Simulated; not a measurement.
The cell is a 15-atom cell of YScO₃ built on the B-type structure (relaxed group Cm); cell and atoms were relaxed with r2SCAN. The symmetry is Cm (No. 8, monoclinic); conventional cell a = 13.701 Å, b = 3.337 Å, c = 8.268 Å, β = 100.4°, 12.40 Å³ an atom. Y has 7 O at 2.21–2.43 Å; Y has 7 O at 2.22–2.54 Å; Y has 6 O at 2.17–2.35 Å; Sc has 7 O at 2.06–2.72 Å; Sc has 7 O at 2.09–2.69 Å; Sc has 6 O at 2.07–2.31 Å; O has 3 Sc at 2.09–2.35 Å and 2 Y at 2.37 Å; O has 4 Sc at 2.08–2.14 Å (further sites aren't listed).

```yaml
crystal:
  lattice:
    - [6.85054, -1.66861, 0.00191]
    - [6.85054, 1.66861, 0.00191]
    - [-1.48993, 0.00000, 8.13310]
  atoms:
    - { symbol: Y, position: [0.36799, 0.36799, 0.52039] }
    - { symbol: Y, position: [0.63731, 0.63731, 0.48532] }
    - { symbol: Y, position: [0.96333, 0.96333, 0.18028] }
    - { symbol: Sc, position: [0.30084, 0.30084, 0.86251] }
    - { symbol: Sc, position: [0.69096, 0.69096, 0.13018] }
    - { symbol: Sc, position: [0.02898, 0.02898, 0.82169] }
    - { symbol: O, position: [0.87665, 0.87665, 0.72665] }
    - { symbol: O, position: [0.16976, 0.16976, 0.96614] }
    - { symbol: O, position: [0.21597, 0.21597, 0.62980] }
    - { symbol: O, position: [0.53585, 0.53585, 0.67619] }
    - { symbol: O, position: [0.47575, 0.47575, 0.35140] }
    - { symbol: O, position: [0.49695, 0.49695, 0.99766] }
    - { symbol: O, position: [0.81603, 0.81603, 0.01809] }
    - { symbol: O, position: [0.79399, 0.79399, 0.36028] }
    - { symbol: O, position: [0.12963, 0.12963, 0.27341] }
```

4 runs of a PAW code on this cell differ in the functional (and in the settings that go with it). Levels are in eV from each run's valence top; v1 is the last filled band, c1 the first empty one.

Run A, mean stress -1.0 GPa (compression positive):
```tsv
point	v4	v3	v2	v1	c1	c2
Γ	-0.41	-0.31	-0.15	0.00	5.62	5.91
C	-0.66	-0.58	-0.51	-0.28	6.12	6.35
Y₂	-0.55	-0.53	-0.42	-0.30	5.29	5.98
```

Run B, mean stress 0.0 GPa (compression positive):
```tsv
point	v4	v3	v2	v1	c1	c2
Γ	-0.39	-0.28	-0.15	0.00	4.49	4.71
C	-0.64	-0.51	-0.50	-0.22	4.87	5.12
Y₂	-0.52	-0.52	-0.37	-0.27	4.19	4.75
```

Run C, mean stress +2.9 GPa (compression positive):
```tsv
point	v4	v3	v2	v1	c1	c2
Γ	-0.39	-0.28	-0.15	0.00	3.97	4.21
C	-0.64	-0.50	-0.50	-0.22	4.38	4.61
Y₂	-0.52	-0.51	-0.37	-0.26	3.69	4.24
```

Run D, mean stress -1.0 GPa (compression positive):
```tsv
point	v4	v3	v2	v1	c1	c2
Γ	-0.41	-0.31	-0.15	0.00	6.38	6.67
C	-0.67	-0.59	-0.51	-0.28	6.88	7.12
Y₂	-0.55	-0.53	-0.42	-0.30	6.04	6.74
```

Question: Match the runs to PBE, r2SCAN, HSE06, PBE0.

Answer: A is HSE06, B is r2SCAN, C is PBE, D is PBE0. In order of the gap: PBE 3.69, r2SCAN 4.19, HSE06 5.29, PBE0 6.04 eV. The stress vanishes for r2SCAN, which relaxed the cell.

Values at 0 K without nuclear motion; spin polarisation is off, and the phase may be a hypothetical one.

The stress of a hybrid is loosely converged in these runs.

The meshes of the hybrids are coarse, so their gaps aren't converged to the digits shown.

Wall-clock times with 15 atoms in the input: PBE band structure, 9.1 s; r2SCAN single point, 20 s; r2SCAN relaxation, 55 s; PBE relaxation, 70 s; HSE06 single point, 93 s; PBE0 single point, 1.8 min. They ran on one NVIDIA H100 GPU, with 2 threads of AMD EPYC 7R13 (Zen 3). The times give a sense of scale, and aren't a controlled comparison. The hosts were shared, and the program was a development build.
